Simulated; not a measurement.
TiSe:

```
Ti Se
1.0
     3.40340    0.00000    0.00000
     0.00000    3.40340    0.00000
     0.00000    0.00000    3.40340
Ti Se
1 1
Direct
  0.00000 0.00000 0.00000
  0.50000 0.50000 0.50000
```

The cell comes from a database or a generator and needn't be the stable form of this composition.

- Program: an electronic-structure code
- Task: single point
- Functional: PBE
- Potentials or basis: built-in PAW
- Cutoff: 420 eV (not typed: the program's choice for these potentials)
- k mesh: 8 × 8 × 8
- Occupations: fermi-dirac, width 0.05 eV
- Spin: no spin polarisation

On this cell: pressure -14.2 GPa; largest force zero by symmetry; band gap on the k mesh none (metal or under the smearing width).

The same run follows on a disturbed copy (atoms moved at random, drawn with an rms of 0.05 Å):

```
CELL_PARAMETERS angstrom
3.40340 0.00000 0.00000
0.00000 3.40340 0.00000
0.00000 0.00000 3.40340
ATOMIC_POSITIONS crystal
Ti 0.00967 0.00206 0.99725
Se 0.48782 0.50170 0.50027
```

Task: What changes?

Result: The energy (extrapolated to zero smearing) moves by -0.6 meV/atom; pressure -14.1 GPa; largest force 0.024 eV/Å; band gap on the k mesh none (metal or under the smearing width).

Forces on the atoms (eV/Å):
```
Ti   0.024  0.000 -0.003
Se  -0.024  0.000  0.003
```

Stress tensor (GPa, compression positive):
```
-13.99   0.01  -0.06
  0.01 -14.17   0.00
 -0.06   0.00 -14.17
```

Timing: of two timed runs behind this (PBE single point; inputs of 2 atoms), the shorter needed 1 s of wall time and the longer 11 s, on one thread of Intel Xeon at 2.3 GHz. Launch command: `dft run input.yaml --threads 1 --pin off --max-ram 3584MiB --backend cpu --events-out ev --progress --plain --runs-dir out`. The hosts were shared, so the times are rough. The program was a development build.
